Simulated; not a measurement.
## SnW6: competing structures

The calculation used DFT PBE, scalar-relativistic, plane waves, PAW. Settings: cutoff 420 eV, Γ-centred meshes spaced at most about 0.3 Å⁻¹, and about 0.25 Å⁻¹ or finer for metals (2π included), Gaussian smearing. No spin polarisation.

Energies over the elements count from the elements' standard structures at the same level, with no fitted energy shifts. The references include grey tin.

These are static total energies at zero pressure. Only the structures computed here compete, so a lower one can exist. These runs have no spin–orbit coupling, which can matter for W.

Invented guesses were relaxed alike, and ends that match in structure were merged. ΔE counts from the first row. Coordination counts all near atoms (those within 1.25 times the shortest distance at each site; a plus sign parts nearer from farther groups; a slash parts the counts of unlike sites). The ends were matched against large subsets of the Crystallography Open Database and the Materials Project, so a missing match doesn't prove that a structure is unreported.

| # | reached from | type and space group | atoms | Å³/atom | coordination | ΔE (meV/atom) | gap on mesh (eV) | in databases |
| --- | --- | --- | --- | --- | --- | --- | --- | --- |
| 1 | a cell proposed by chemical analogy | P4/nmm (No. 129) | 14 | 17.5 | Sn 13, W 4+9/8+5/8+6 | 0 | 0.00 | no match |
| 2 | a cell proposed by chemical analogy | R-3 (No. 148) | 7 | 16.8 | Sn 8+6, W 8+6 | 185 | 0.00 | no match |
| 3 | a cell proposed by chemical analogy | I4/mcm (No. 140) | 14 | 17.7 | Sn 2+8, W 6/2+11 | 739 | 0.00 | no match |

The lowest: Space group P4/nmm (No. 129), tetragonal, a = 3.192 Å, c = 24.091 Å. Around Sn lie 4 W at 3.01 Å, 4 Sn at 3.19 Å, 1 W at 3.46 Å and 4 Sn at 3.63 Å; W on its first site is surrounded by 4 W at 2.70 Å, 4 Sn at 3.01 Å and 5 W at 3.09–3.19 Å; W on its second site is surrounded by 8 W at 2.70–2.78 Å, 5 W at 3.18–3.19 Å and 1 Sn at 3.46 Å; around W on its third site lie 8 W at 2.75–2.76 Å and 6 W at 3.18–3.19 Å; W on its fourth site has 8 W at 2.76 Å and 6 W at 3.16–3.19 Å; 2 more sites not described. Its energy over the elements is +0.12 eV/atom. The separate elements lie lower, so it is unstable against them. An observed structure of this formula, if there is one, may be missing.

```cif
data_structure
_symmetry_space_group_name_H-M 'P4/nmm:1'
_symmetry_Int_Tables_number 129
_cell_length_a 3.1921
_cell_length_b 3.1921
_cell_length_c 24.0905
_cell_angle_alpha 90.000
_cell_angle_beta 90.000
_cell_angle_gamma 90.000
_cell_volume 245.47
loop_
_atom_site_label
_atom_site_type_symbol
_atom_site_symmetry_multiplicity
_atom_site_Wyckoff_symbol
_atom_site_fract_x
_atom_site_fract_y
_atom_site_fract_z
_atom_site_occupancy
Sn1 Sn 2 c 0.00000 0.50000 0.94089 1
W1 W 2 c 0.00000 0.50000 0.14160 1
W2 W 2 c 0.50000 0.00000 0.20278 1
W3 W 2 c 0.50000 0.00000 0.33486 1
W4 W 2 c 0.00000 0.50000 0.40105 1
W5 W 2 c 0.00000 0.50000 0.53290 1
W6 W 2 c 0.50000 0.00000 0.73017 1
```

The second: Space group R-3 (No. 148), trigonal, a = 12.023 Å, c = 2.814 Å. Sn is surrounded by 2 Sn at 2.81 Å, 6 W at 2.84 Å and 6 W at 3.26 Å; W is surrounded by 7 W at 2.72–2.83 Å, 1 Sn at 2.84 Å, 5 W at 3.16–3.28 Å and 1 Sn at 3.26 Å. Counting all near atoms, the first has Sn 13, W 4+9/8+5/8+6 and the second has Sn 8+6, W 8+6. Cells relaxed within their symmetry can be saddle points.

```cif
data_structure
_symmetry_space_group_name_H-M 'R-3:H'
_symmetry_Int_Tables_number 148
_cell_length_a 12.0225
_cell_length_b 12.0225
_cell_length_c 2.8137
_cell_angle_alpha 90.000
_cell_angle_beta 90.000
_cell_angle_gamma 120.000
_cell_volume 352.21
loop_
_atom_site_label
_atom_site_type_symbol
_atom_site_symmetry_multiplicity
_atom_site_Wyckoff_symbol
_atom_site_fract_x
_atom_site_fract_y
_atom_site_fract_z
_atom_site_occupancy
Sn1 Sn 3 a 0.00000 0.00000 0.00000 1
W1 W 18 f 0.95085 0.19390 0.33705 1
```

Some structure types and database cells were kept out of the candidates from the start, so a known form may be missing.
